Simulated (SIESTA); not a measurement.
SnS:

```xyz
2
Lattice="3.6632 0.0000 0.0000 0.0000 3.6632 0.0000 0.0000 0.0000 3.6632" Properties=species:S:1:pos:R:3 pbc="T T T"
Sn    0.0000    0.0000    0.0000
S     1.8316    1.8316    1.8316
```

The cell was built by a generator and needn't be a form met in nature.

- Program: SIESTA 5.4.2
- Task: relaxation of cell and atoms
- Functional: PBEsol
- Potentials or basis: PseudoDojo 0.5 standard (PBE files)
- Basis: TZDP (energy shift 0.003 Ry)
- Grid cutoff: 500 Ry
- Energy shift: 0.003 Ry
- k mesh: 7 × 7 × 7
- Occupations: fermi-dirac, width 0.05 eV
- Spin: no spin polarisation

At the start: pressure -6.8 GPa; volume 24.58 Å³/atom.

Where does the relaxation end?

Over 7 steps the energy falls by 72.4 meV/atom and the volume is 21.51 Å³/atom (-12.5 %); space group Pm-3m (No. 221, to 0.05 Å).

Step by step:
| step | energy change (eV) | largest force (eV/Å) | pressure (GPa) | volume (Å³) |
| --- | --- | --- | --- | --- |
| 1 | 0.0000 | 0.0000 | -6.82 | 49.16 |
| 2 | -0.0107 | 0.0000 | -6.62 | 48.90 |
| 3 | -0.1371 | 0.0000 | 1.80 | 41.91 |
| 4 | -0.1436 | 0.0000 | -0.99 | 43.71 |
| 5 | -0.1439 | 0.0000 | 0.56 | 42.70 |
| 6 | -0.1450 | 0.0000 | -0.22 | 43.22 |
| 7 | -0.1449 | 0.0000 | 0.05 | 43.02 |

Final structure:
```
CELL_PARAMETERS angstrom
3.50406 0.00000 0.00000
0.00000 3.50406 0.00000
0.00000 0.00000 3.50406
ATOMIC_POSITIONS crystal
Sn 0.00000 0.00000 0.00000
S 0.50000 0.50000 0.50000
```

Caveat: semicore shells carry a single zeta, which can move pressures by several GPa and volumes by a few percent; the potentials were made for another functional, which shifts forces and pressure; the basis of atomic orbitals isn't converged, which shifts pressures, moduli and gaps.

The PBEsol cell relaxation behind this (2 atoms in its input) took 4.2 min on one thread of Intel Xeon Platinum 8581C (Emerald Rapids). Command: `siesta < SnS.fdf > SnS.out 2>&1`. The host was shared with other jobs.
